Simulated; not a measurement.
Input

```yaml
crystal:
  lattice:
    - [-3.146024888, 3.5812909287, 1.4261634045]
    - [3.5812909287, -3.146024888, 1.4261634045]
    - [2.0619612334, 2.0619612334, -0.6289728537]
  atoms:
    - { symbol: Au, position: [0.0075288316, 0.9924711684, 0.0] }
    - { symbol: Au, position: [0.7424711684, 0.2575288316, 0.5] }
hamiltonian:
  xc: revpbe
  pseudopotentials:
    kind: paw
    paw:
      Au: "pseudopotentials/Au.paw"
basis:
  ecutwfc: 420
  fft_grid_basis: typed
kpoints:
  mp_grid: { grid: [13, 13, 12], shift: [0, 0, 0] }
magnetization:
  spin_polarized: false
scf:
  occupations: { method: fermi_dirac, width: 0.1 }
  lower_state_search: "off"
output:
  stress: true
  write_density: true
  write_potential: true
  elf: true
  volumetric_format: npy
```

and its output:

```
Engine: dft, aarch64-unknown-linux-gnu
Pseudopotentials: kind: paw
Pseudopotential: Au, paw, valence charge 19, recommended cutoff 420 eV (normal) 
Functional definition: revPBE
  parameter kappa = 1.245
  parameter beta = 0.06672455060314922
  exchange = pbe_x(kappa = kappa, mu = beta*pi^2/3)
  correlation = pbe_c(beta = beta)
Crystal: 2 atoms, lattice volume = 41.408 Å³
Basis set: ecut = 420 eV, 791 PW (Γ)
Bands: 23, of which v1, the nominal top of the filled ones, is band 19 counted from 1 (18 counted from 0)
Symmetry: 4 space group operations
Space group: C2/c (ITA 15), of the structure as read, at distance tolerance 3.5e-5 Å
k-points: 553 of 2028
Non-local potential: Au, projectors of the file, l = 0: 3, l = 1: 2, l = 2: 2, l = 3: 1
PAW form: soft (Blöchl's): semilocal exchange-correlation on the pseudo side does not see the compensation charge
PAW frozen core: Au, regenerated for the run's functional, and the local potential with it (the file was generated under x = pbe(κ = 0.804, μ = 0.2195149727645171), c = pbe(β = 0.06672455060314922))
PAW one-centre angular grid: Au, 590 points (default); XC on 64 Gauss nodes
Initial density: superposition of atomic densities (neutral atoms: chi_scale 0, normalization atom), corrected by the library's trained network
Initial wavefunctions: pseudopotential atomic-orbital guess
Functional: x = revpbe(κ = 1.245, μ = 0.2195149727645171), c = pbe(β = 0.06672455060314922)
SCF iter   1: F=—  HF=-26318.645866 eV  |F-HF|=—  |Δ(HF+E_count)|=         —  Δρ=2.61e-3  dr2=2.36e-3  ethr=1.77e-3  ⟨swp⟩=4.8  Hψ=47776  notcnv=0
SCF iter   2: F=—  HF=-26318.646923 eV  |F-HF|=—  |Δ(HF+E_count)|=   1.06e-3  Δρ=1.34e-3  dr2=5.64e-4  ethr=6.20e-6  ⟨swp⟩=2.1  Hψ=23005  notcnv=0
SCF iter   3: F=—  HF=-26318.647044 eV  |F-HF|=—  |Δ(HF+E_count)|=   1.21e-4  Δρ=3.51e-4  dr2=4.64e-5  ethr=1.48e-6  ⟨swp⟩=2.0  Hψ=17853  notcnv=0
SCF iter   4: F=—  HF=-26318.647059 eV  |F-HF|=—  |Δ(HF+E_count)|=   1.48e-5  Δρ=6.97e-5  dr2=2.11e-6  ethr=1.22e-7  ⟨swp⟩=2.0  Hψ=18074  notcnv=0
SCF iter   5: F=—  HF=-26318.647059 eV  |F-HF|=—  |Δ(HF+E_count)|=   5.51e-7  Δρ=1.81e-5  dr2=1.20e-7  ethr=5.54e-9  ⟨swp⟩=2.0  Hψ=18657  notcnv=0
SCF iter   6: F=-26318.647060 eV  HF=-26318.647060 eV  |F-HF|=1.92e-9  |Δ(HF+E_count)|=   5.76e-8  Δρ=3.76e-6  dr2=5.45e-9  ethr=2.63e-10  ⟨swp⟩=7.7  Hψ=75322  notcnv=0
SCF 1 converged in 6 iterations: F = -26318.647060 eV  dr2 = 5.45e-9
SCF converged after 6 iterations
Free energy (F): -26318.647060 eV
Harris-Foulkes:  -26318.647060 eV  (|F-HF|=1.92e-9)
Internal energy: -26318.626960 eV  (E = F + TS)
E sigma→0 (E₀):  -26318.637010 eV
Entropy (-TS):   -0.020099 eV (-10.050 meV/atom)
Fermi energy:    15.827862 eV
--- Per-component energies (eV) ---
  E_band       = -570.298726
  E_kinetic    = 1205.973875
  E_local      = -4061.540960  (includes V_loc(G=0)·N_el)
  E_nonlocal   = 148.181937
  E_hartree    = 1703.523968
  E_xc         = -454.003291
  E_vxc        = -546.929464  (∫ρ·V_xc dr)
  E_paw        = -19433.867957  (= ΣΔE_a)
  E_vpaw       = -723.036946  (= ΣTr[D̂ρ^β])
  E_aug_tail   = 0.002878  (compensation charges beyond the density's cutoff)
  E_ewald      = -5426.829061
  E_core_change = -0.068351  (= ΣΔE_core)
  E_smearing   = -0.020099  (= −TS)
  E_closure    = 0.000000  (closes the sum)
  Σ components = -26318.647060   (vs F -26318.647060, Δ=0.00e0)
--- Stress (GPa, compression-positive) ---
       -7.451330      -0.466000       0.257444
       -0.466000      -7.451330       0.257444
        0.257444       0.257444      -6.305508
  P = ⅓ Tr σ = -7.0694 GPa (-70.694 kbar)
--- Band table (eV; the first three rows and the last of 553) ---
  k-point 0: bands = ["-89.0044", "-88.9981", "-40.5370", "-40.4622", "-40.4236", "-40.4145", "-40.4123", "-40.4030", "7.8353", "10.1353", "10.6389", "11.0939", "11.9641", "12.4113", "12.9874", "13.3800", "13.6527", "13.8397", "14.3132", "16.3965", "18.8953", "26.3972", "29.9287"]
  k-point 1: bands = ["-89.0041", "-88.9981", "-40.5344", "-40.4668", "-40.4294", "-40.4140", "-40.4139", "-40.4028", "7.9828", "10.2644", "10.6611", "11.1261", "11.9233", "12.4753", "12.9620", "13.2782", "13.7050", "13.8192", "13.9249", "16.9330", "18.8645", "25.5074", "30.1350"]
  k-point 2: bands = ["-89.0034", "-88.9980", "-40.5271", "-40.4789", "-40.4456", "-40.4190", "-40.4123", "-40.4023", "8.4077", "10.5609", "10.7797", "11.2025", "11.8238", "12.6641", "12.8798", "13.0713", "13.2857", "13.7789", "13.7814", "18.0385", "18.7793", "23.7387", "30.0172"]
  k-point 552: bands = ["-88.9989", "-88.9989", "-40.5451", "-40.5451", "-40.4430", "-40.4430", "-40.4031", "-40.4031", "10.0280", "10.0280", "11.2380", "11.2380", "12.7902", "12.7902", "13.4269", "13.4269", "14.1199", "14.1199", "15.7267", "15.7267", "18.1589", "18.1589", "28.6732"]
```

The revPBE equation of state behind this (2 atoms in its input) took 14 s (wall time) on 2 threads of Arm Neoverse V2. The host was shared, and the program was a development build.
